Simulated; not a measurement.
BaO, BaS, BaTe: one prototype (NiAs type), with O, S, Te on the same site. Each was relaxed with r2SCAN in a PAW code, and the gaps are read on those cells (d direct, i indirect). All cells are spin-unpolarised, without nuclear motion, and some may be hypothetical.

```
compound  a (Å)  c (Å)   gap, PBE (eV)  gap, r2SCAN (eV)  gap, HSE06 (eV)  mean ε∞, r2SCAN                      G0W0@PBE gap (eV)
     BaO  3.811  6.727  2.32 i (K → Γ)    2.73 i (K → Γ)   3.65 i (K → Γ)              4.0  3.63 (626 empty bands, 220 eV, 6×6×2)
     BaS  4.442  7.789  2.42 i (Γ → M)    2.80 i (Γ → M)   3.37 i (Γ → M)              4.4  3.69 (397 empty bands, 120 eV, 6×6×2)
```
G0W0 gaps are PBE's gap plus the shift on the mesh. G0W0 here is at a finite number of bands, screening cutoff and k mesh, not at the basis limit.

(1) Fill in the row for BaTe.

Answers

(1)
```tsv
compound	a (Å)	c (Å)	gap, PBE (eV)	gap, r2SCAN (eV)	gap, HSE06 (eV)	mean ε∞, r2SCAN	G0W0@PBE gap (eV)
BaTe	4.895	8.584	1.75 i (Γ → M)	2.12 i (Γ → M)	2.48 i (Γ → M)	5.3	–
```
Around Ba lie 6 Te at 3.55 Å; around Te lie 6 Ba at 3.55 Å.

Spin-orbit coupling is left out, which matters wherever the heavy atoms make up the band edges.

The meshes of the hybrids are coarse, so their gaps aren't converged to the digits shown.

Timing: 23 timed runs behind this (inputs of 4 atoms) took 4.8 s to 11 min of wall time each (median 37 s), on 2 threads of Intel Xeon at 2.5 GHz (Skylake/Cascade Lake) or Intel Xeon at 2.7 GHz (where recorded). Some hosts were shared, so the times are rough. The program was a development build.
